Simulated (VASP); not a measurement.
# HfO2 (Fm-3m) in VASP: band structure with PBEsol

Aim: the band structure of HfO2 with PBEsol.

All numbers are computed with VASP 6.6.1; they aren't measurements. Logs are shortened: lines on timing, memory, paths and dates and some standing lists are left out, and cuts for length are marked.

### Step 1. The crystal as given

The structure is cubic, space group Fm-3m (No. 225). Conventional cell: a = 5.019 Å, b = 5.019 Å, c = 5.019 Å, α = 90.00°, β = 90.00°, γ = 90.00°. Hf (site symmetry m-3m) is surrounded by 8 O at 2.17 Å. O (site symmetry -43m) has 4 Hf at 2.17 Å as nearest neighbours.

The cell was built by a generator and needn't be a form met in nature.

### Step 2. Band structure, PBEsol

INCAR reads:

```
SYSTEM = HfO2
PREC = Accurate ; ENCUT = 520
EDIFF = 1E-7 ; ISMEAR = 0
SIGMA = 0.02 ; LREAL = .FALSE.
LASPH = .TRUE. ; NELM = 80
ALGO = Normal ; ISIF = 2
LWAVE = .FALSE. ; LCHARG = .FALSE.
LMAXMIX = 4 ; GGA = PS
```

KPOINTS reads:

```
Automatic mesh
0
G
  10 10 10
  0 0 0
```

POSCAR reads:

```
HfO2                                    
1.0
    0.0000000000      2.5094310085      2.5094310085
    2.5094310085     -0.0000000000      2.5094310085
    2.5094310085      2.5094310085      0.0000000000
  Hf              O             
     1     2
Direct
     0.0000000000000000    0.0000000000000000    0.0000000000000000
     0.2500000000000000    0.2500000000000000    0.2500000000000000
     0.7500000000000000    0.7500000000000000    0.7500000000000000
```

KPOINTS_OPT reads:

```
path GXWKGLUWLK,UX
10
line-mode
reciprocal
 0.0000000000  0.0000000000  0.0000000000  G
 0.5000000000  0.0000000000  0.5000000000  X

 0.5000000000  0.0000000000  0.5000000000  X
 0.5000000000  0.2500000000  0.7500000000  W

 0.5000000000  0.2500000000  0.7500000000  W
 0.3750000000  0.3750000000  0.7500000000  K

 0.3750000000  0.3750000000  0.7500000000  K
 0.0000000000  0.0000000000  0.0000000000  G

 0.0000000000  0.0000000000  0.0000000000  G
 0.5000000000  0.5000000000  0.5000000000  L

 0.5000000000  0.5000000000  0.5000000000  L
 0.6250000000  0.2500000000  0.6250000000  U

 0.6250000000  0.2500000000  0.6250000000  U
 0.5000000000  0.2500000000  0.7500000000  W

 0.5000000000  0.2500000000  0.7500000000  W
 0.5000000000  0.5000000000  0.5000000000  L

 0.5000000000  0.5000000000  0.5000000000  L
 0.3750000000  0.3750000000  0.7500000000  K

 0.6250000000  0.2500000000  0.6250000000  U
 0.5000000000  0.0000000000  0.5000000000  X
```

Potentials or basis: VASP PAW PBE potentials, release 64 (Hf_pv, O).

On the command line:

```
cat potpaw_PBE.64/Hf_pv/POTCAR potpaw_PBE.64/O/POTCAR > POTCAR
mpirun -np 1 vasp_std > vasp.out
```

OUTCAR:

```text
SYSTEM = HfO2
   PREC = Accurate
   ENCUT = 520
   EDIFF = 1E-7
   ISMEAR = 0
   LREAL = .FALSE.
   LASPH = .TRUE.
   NELM = 80
   ISIF = 2
   GGA = PS

 ion  position               nearest neighbor table
   1  0.000  0.000  0.000-   3 2.17   3 2.17   3 2.17   2 2.17   3 2.17   2 2.17   2 2.17   2 2.17

   2  0.250  0.250  0.250-   1 2.17   1 2.17   1 2.17   1 2.17
   3  0.750  0.750  0.750-   1 2.17   1 2.17   1 2.17   1 2.17

  LATTYP: Found a face centered cubic cell.
 ALAT       =     5.0188620170

  Lattice vectors:

 A1 = (   0.0000000000,   2.5094310085,   2.5094310085)
 A2 = (   2.5094310085,   0.0000000000,   2.5094310085)
 A3 = (   2.5094310085,   2.5094310085,   0.0000000000)

Analysis of symmetry for initial positions (statically):
=====================================================================
 Subroutine PRICEL returns:
 Original cell was already a primitive cell.

 Routine SETGRP: Setting up the symmetry group for a
 face centered cubic supercell.

 Subroutine GETGRP returns: Found 48 space group operations
 (whereof 48 operations were pure point group operations)
 out of a pool of 48 trial point group operations.

The static configuration has the point symmetry O_h .

Analysis of symmetry for dynamics (positions and initial velocities):
=====================================================================
 Subroutine PRICEL returns:
 Original cell was already a primitive cell.

 Routine SETGRP: Setting up the symmetry group for a
 face centered cubic supercell.

 Subroutine GETGRP returns: Found 48 space group operations
 (whereof 48 operations were pure point group operations)
 out of a pool of 48 trial point group operations.

The dynamic configuration has the point symmetry O_h .

 Subroutine INISYM returns: Found 48 space group operations
 (whereof 48 operations are pure point group operations),
 and found     1 'primitive' translations

----------------------------------------------------------------------------------------

                                     Primitive cell

  volume of cell :      31.6050

  direct lattice vectors                    reciprocal lattice vectors
     0.000000000  2.509431009  2.509431009    -0.199248355  0.199248355  0.199248355
     2.509431009  0.000000000  2.509431009     0.199248355 -0.199248355  0.199248355
     2.509431009  2.509431009  0.000000000     0.199248355  0.199248355 -0.199248355

  length of vectors
     3.548871366  3.548871366  3.548871366     0.345108274  0.345108274  0.345108274

  position of ions in fractional coordinates (direct lattice)
     0.000000000  0.000000000  0.000000000
     0.250000000  0.250000000  0.250000000
     0.750000000  0.750000000  0.750000000

  ion indices of the primitive-cell ions
   primitive index   ion index
                 1           1
                 2           2
                 3           3

----------------------------------------------------------------------------------------

 KPOINTS: Automatic mesh

Automatic generation of k-mesh.
 Grid dimensions read from file:
 generate k-points for:   10   10   10

 Generating k-lattice:

  Cartesian coordinates                     Fractional coordinates (reciprocal lattice)
    -0.019924835  0.019924835  0.019924835     0.100000000  0.000000000  0.000000000
     0.019924835 -0.019924835  0.019924835     0.000000000  0.100000000  0.000000000
     0.019924835  0.019924835 -0.019924835     0.000000000  0.000000000  0.100000000

  Length of vectors
     0.034510827  0.034510827  0.034510827

  Shift w.r.t. Gamma in fractional coordinates (k-lattice)
     0.000000000  0.000000000  0.000000000

 Subroutine IBZKPT returns following result:
 ===========================================

 Found     47 irreducible k-points:

 Following reciprocal coordinates:
            Coordinates               Weight
  0.000000  0.000000  0.000000      1.000000
  0.100000  0.000000  0.000000      8.000000
  0.200000  0.000000  0.000000      8.000000
  0.300000  0.000000  0.000000      8.000000
  0.400000  0.000000  0.000000      8.000000
  0.500000  0.000000  0.000000      4.000000
[... 16 lines left out ...]
  0.300000  0.300000  0.000000      6.000000
  0.400000  0.300000  0.000000     24.000000
 [... further k-points ...]
   k-points           NKPTS =     47   k-points in BZ     NKDIM =     47   number of bands    NBANDS=     15
   number of dos      NEDOS =    301   number of ions     NIONS =      3
   total plane-waves  NPLWV =  21952
   dimension x,y,z NGX =    28 NGY =   28 NGZ =   28
   dimension x,y,z NGXF=    56 NGYF=   56 NGZF=   56
   ions per type =               1   2
   NGX,Y,Z   is equivalent  to a cutoff of  13.12, 13.12, 13.12 a.u.
   NGXF,Y,Z  is equivalent  to a cutoff of  26.23, 26.23, 26.23 a.u.
 SYSTEM =  HfO2
   PREC   = accura    normal or accurate (medium, high low for compatibility)
   ISTART =      0    job   : 0-new  1-cont  2-samecut
   ICHARG =      2    charge: 1-file 2-atom 10-const
   ISPIN  =      1    spin polarized calculation?
   LNONCOLLINEAR =      F non collinear calculations
   LSORBIT =      F    spin-orbit coupling
   LASPH  =      T    aspherical Exc in radial PAW
   ENCUT  =  520.0 eV  38.22 Ry    6.18 a.u.   6.60  6.60  6.60*2*pi/ulx,y,z
   NELM   =     80;   NELMIN=  2; NELMDL= -5     # of ELM steps
   EDIFF  = 0.1E-06   stopping-criterion for ELM
   LREAL  =      F    real-space projection
   EDIFFG = 0.1E-05   stopping-criterion for IOM
   NSW    =      0    number of steps for IOM
   IBRION =     -1    ionic relax: 0-MD 1-quasi-New 2-CG
   NFREE  =      0    steps in history (QN), initial steepest desc. (CG)
   ISIF   =      2    stress and relaxation
   ISYM   =      2    0-nonsym 1-usesym 2-fastsym
   POTIM  = 0.5000    time-step for ionic-motion
   TEBEG  =    0.0;   TEEND  =   0.0 temperature during run
   PSTRESS=    0.0 pullay stress
   NELECT =      22.0000    total number of electrons
   NUPDOWN=      -1.0000    fix difference up-down
   EMIN   =  10.00;   EMAX   =-10.00  energy-range for DOS
   EFERMI =   0.00;   METHOD = LEGACY
   ISMEAR =     0;   SIGMA  =   0.02  broadening in eV -4-tet -1-fermi 0-gaus
   EFERMI_NEDOS =   21; number of points for ismear=-14 and -15
   IALGO  =     38    algorithm
   IMIX   =      4    mixing-type and parameters
     AMIX     =   0.40;   BMIX     =  1.00
     AMIX_MAG =   1.60;   BMIX_MAG =  1.00
  volume/ion in A,a.u.               =      10.53        71.09
  Fermi-wavevector in a.u.,A,eV,Ry     =   1.450877  2.741759 28.640846  2.105043
  Thomas-Fermi vector in A             =   2.568438
   LORBIT       =      0    0 simple, 1 ext, 2 COOP (PROOUT), +10 PAW based schemes
   GGA     = PS    functional components
   LHFCALC =     F    Hartree Fock is set to
   AEXX    =    0.0000 exact exchange contribution
   IVDW    =     0    specifies the selected vdW correction
   LEPSILON=     F    determine dielectric tensor
   LRPA    =     F    only Hartree local field effects (RPA)
 non-spin polarized calculation
 Gauss-broadening in eV      SIGMA  =   0.02
  energy-cutoff  :      520.00
  volume of cell :       31.60
 maximum number of plane-waves:       875
 NGX is ok and might be reduce to    28
   NGX = 13   NGY = 13   NGZ = 13

 number of electron      21.9999997 magnetization

 Free energy of the ion-electron system (eV)
  ---------------------------------------------------
  ext. energy  EPLUGINS =         0.00000000
  ---------------------------------------------------
  free energy    TOTEN  =       -31.63691670 eV

  energy without entropy =      -31.63691670  energy(sigma->0) =      -31.63691670

 E-fermi :   4.5362     XC(G=0): -12.2680

 val. band max:        4.3953477654   @ k =   0.5000   0.5000   0.0000
 cond. band min:       8.1444994169   @ k =   0.5000   0.5000   0.0000
 fundamental gap:      3.7491516515
 Fermi energy:         4.5362253854

 k-point     1 :       0.0000    0.0000    0.0000
  band No.  band energies     occupation
      1     -25.0936      2.00000
      2     -25.0936      2.00000
      3     -25.0936      2.00000
      4     -14.4866      2.00000
      5     -11.2304      2.00000
      6      -1.1970      2.00000
      7      -1.1970      2.00000
      8      -1.1970      2.00000
      9       3.7638      2.00000
     10       3.7638      2.00000
     11       3.7638      2.00000
     12       8.2432      0.00000
     13       8.2432      0.00000
     14      10.2838      0.00000
     15      15.2018      0.00000

 k-point     2 :       0.1000    0.0000    0.0000
  band No.  band energies     occupation
      1     -25.1461      2.00000
      2     -25.0992      2.00000
      3     -25.0992      2.00000
      4     -14.3372      2.00000
      5     -11.3550      2.00000
      6      -1.0946      2.00000
      7      -1.0946      2.00000
      8      -0.9045      2.00000
      9       3.4499      2.00000
     10       3.5584      2.00000
     11       3.5584      2.00000
     12       8.4599      0.00000
     13       8.4599      0.00000
     14      10.7024      0.00000
     15      14.6679      0.00000
[... 365 lines left out ...]
      3     -25.1883      2.00000
      4     -13.0164      2.00000
      5     -12.2166      2.00000
      6      -0.6778      2.00000
      7      -0.1849      2.00000
      8      -0.1849      2.00000
      9       2.0416      2.00000
     10       3.5644      2.00000
     11       3.5644      2.00000
     12       8.7747      0.00000
     13       9.2841      0.00000
     14      13.1596      0.00000
     15      13.1972      0.00000

 k-point    24 :       0.4000    0.3000    0.0000
  band No.  band energies     occupation
      1     -25.5250      2.00000
      2     -25.2246      2.00000
      3     -25.2049      2.00000
      4     -12.6653      2.00000
      5     -12.3737      2.00000
      6      -1.2894      2.00000
      7       0.1410      2.00000
      8       0.1464      2.00000
      9       2.8904      2.00000
     10       3.2466      2.00000
     11       3.2627      2.00000
     12       8.6753      0.00000
     13       9.5250      0.00000
     14      12.3639      0.00000
     15      12.7648      0.00000

 [... further k-points ...]

------------------------ aborting loop because EDIFF is reached ----------------------------------------

  FORCE on cell =-STRESS in cart. coord.  units (eV):
  Direction    XX          YY          ZZ          XY          YZ          ZX
  --------------------------------------------------------------------------------------
  -------------------------------------------------------------------------------------
  Total        0.0420579      0.0420579      0.0420579      0.0000000      0.0000000     -0.0000000
  in kB        2.1320744      2.1320744      2.1320744      0.0000000      0.0000000     -0.0000000
  external PRESSURE =       2.1320744 kB  Pullay stress =       0.0000000 kB

 VOLUME and BASIS-vectors are now :
 -----------------------------------------------------------------------------
  energy-cutoff  :      520.00
  volume of cell :       31.60
      direct lattice vectors                 reciprocal lattice vectors
     0.000000000  2.509431009  2.509431009    -0.199248355  0.199248355  0.199248355
     2.509431009  0.000000000  2.509431009     0.199248355 -0.199248355  0.199248355
     2.509431009  2.509431009  0.000000000     0.199248355  0.199248355 -0.199248355

 POSITION                                       TOTAL-FORCE (eV/Angst)
 -----------------------------------------------------------------------------------
      0.00000      0.00000      0.00000        -0.000000     -0.000000     -0.000000
      1.25472      1.25472      1.25472        -0.000000      0.000000      0.000000
      3.76415      3.76415      3.76415         0.000000     -0.000000     -0.000000
 -----------------------------------------------------------------------------------
    total drift:                                0.000000      0.000000      0.000000

  FREE ENERGIE OF THE ION-ELECTRON SYSTEM (eV)
  ---------------------------------------------------
  free  energy   TOTEN  =       -31.6369167004 eV

  energy  without entropy=      -31.6369167004  energy(sigma->0) =      -31.63691670
```

It took 46 s on 1 thread of Intel Xeon Platinum 8259CL at 2.50GHz (Skylake/Cascade Lake), shared host; peak memory 0.19 GiB.

What came out:

| Quantity | Value |
| --- | --- |
| Free energy | -31.6369 eV |
| Pressure | 0.2 GPa |
| Band gap on the k mesh | 3.75 eV, direct |
| Band gap along the path | 3.75 eV, direct |

Levels at the corners of the path, in eV from the valence-band top:
| point | band 9 | band 10 | band 11 | band 12 | band 13 | band 14 |
| --- | --- | --- | --- | --- | --- | --- |
| Γ | -0.63 | -0.63 | -0.63 | 3.85 | 3.85 | 5.89 |
| X | -1.60 | -1.60 | 0.00 | 3.75 | 5.59 | 6.88 |
| X | -1.60 | -1.60 | 0.00 | 3.75 | 5.59 | 6.88 |
| W | -2.65 | -1.45 | -0.22 | 4.85 | 5.22 | 7.31 |
| W | -2.65 | -1.45 | -0.22 | 4.85 | 5.22 | 7.31 |
| K | -2.35 | -1.35 | -0.35 | 4.32 | 5.51 | 7.15 |
| K | -2.35 | -1.35 | -0.35 | 4.32 | 5.51 | 7.15 |
| Γ | -0.63 | -0.63 | -0.63 | 3.85 | 3.85 | 5.89 |
| Γ | -0.63 | -0.63 | -0.63 | 3.85 | 3.85 | 5.89 |
| L | -2.84 | -1.89 | -1.89 | 4.63 | 4.63 | 7.24 |
| L | -2.84 | -1.89 | -1.89 | 4.63 | 4.63 | 7.24 |
| U | -2.35 | -1.35 | -0.35 | 4.32 | 5.51 | 7.15 |
| U | -2.35 | -1.35 | -0.35 | 4.32 | 5.51 | 7.15 |
| W | -2.65 | -1.45 | -0.22 | 4.85 | 5.22 | 7.31 |
| W | -2.65 | -1.45 | -0.22 | 4.85 | 5.22 | 7.31 |
| L | -2.84 | -1.89 | -1.89 | 4.63 | 4.63 | 7.24 |
| L | -2.84 | -1.89 | -1.89 | 4.63 | 4.63 | 7.24 |
| K | -2.35 | -1.35 | -0.35 | 4.32 | 5.51 | 7.15 |
| U | -2.35 | -1.35 | -0.35 | 4.32 | 5.51 | 7.15 |
| X | -1.60 | -1.60 | 0.00 | 3.75 | 5.59 | 6.88 |

Caveat: the PAW data sets were made with another functional, which shifts forces and pressure a little; spin-orbit coupling is left out, which moves the levels of the heavy elements.
